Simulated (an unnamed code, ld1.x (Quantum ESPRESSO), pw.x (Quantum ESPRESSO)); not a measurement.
# Equation-of-state test of one ultrasoft potential (iron)

ld1.x (Quantum ESPRESSO) 7.5 input, shortened:

```
&input
   title='Fe', zed=26., rel=1, dft='PBESOL', iswitch=3,
   config='[Ar] 3d6 4s2 4p0'
 /
 &inputp
   pseudotype=3, tm=.true., lloc=-2, rcloc=3.40,
   nlcc=.false.
 /
6
4S  1  0   2.00   0.00  2.50  2.75  0.0
4S  1  0   0.00   0.80  2.50  2.75  0.0
4P  2  1   0.00   0.00  3.55  3.75  0.0
4P  2  1   0.00   2.85  3.55  3.75  0.0
3D  3  2   6.00   0.00  1.00  1.20  0.0
3D  3  2   0.00   0.15  1.00  1.20  0.0
 &test
   configts(1)='3d6 4s2 4p0'
 /
```

Crystal test: bcc Fe in pw.x 7.5, no spin, 17³ k-points, Fermi–Dirac smearing 0.01 Ry, cutoffs 145/900 Ry. The lattice is a test structure that the element need not adopt, and mesh and smearing are coarse. Spin polarisation and strong correlation are left out, which matters for this element.

pw.x input:

```
&control
  calculation='scf', prefix='x', pseudo_dir='./', outdir='./tmp', tstress=.true., disk_io='none'
/
&system
  ibrav=0, nat=1, ntyp=1, ecutwfc=145, ecutrho=900, nbnd=11,
  occupations='smearing', smearing='fd', degauss=0.01
/
&electrons
  conv_thr=1e-09, mixing_beta=0.4, electron_maxstep=70
/
ATOMIC_SPECIES
Fe 1.0 Fe.UPF
CELL_PARAMETERS angstrom
  -1.36364758 1.36364758 1.36364758
  1.36364758 -1.36364758 1.36364758
  1.36364758 1.36364758 -1.36364758
ATOMIC_POSITIONS crystal
Fe 0.0000 0.0000 0.0000
K_POINTS automatic
17 17 17 0 0 0
```

```bash
pw.x < Fe.scf.in > Fe.scf.out
```

Q: How does the run end?

A: Failed (cdiaghg: S matrix not positive definite). The atomic test gives a lowest overlap eigenvalue of -0.79 in the p channel. The largest radius (3.75 bohr) exceeds half the bond length (2.23 bohr), so the spheres overlap, which is one possible source of error among others. The ghost test of this file was not conclusive. Its overlap operator is not positive definite. The logarithmic derivative shows an extra or strongly shifted pseudo pole above the reference energy (p near 1.01 Ry). The log shows:

```
Message from routine setup:
     using ibrav=0 with symmetry is DISCOURAGED, use correct ibrav instead
     lattice parameter (alat)  =       4.4634  a.u.
     unit-cell volume          =      68.4484 (a.u.)^3
     number of electrons       =         8.00
     number of Kohn-Sham states=           11
     kinetic-energy cutoff     =     145.0000  Ry
     charge density cutoff     =     900.0000  Ry
     scf convergence threshold =      1.0E-09
     Exchange-correlation= PBESOL
     number of k points=   165  Fermi-Dirac smearing, width (Ry)=  0.0100
     Error in routine cdiaghg (22):
     S matrix not positive definite
```
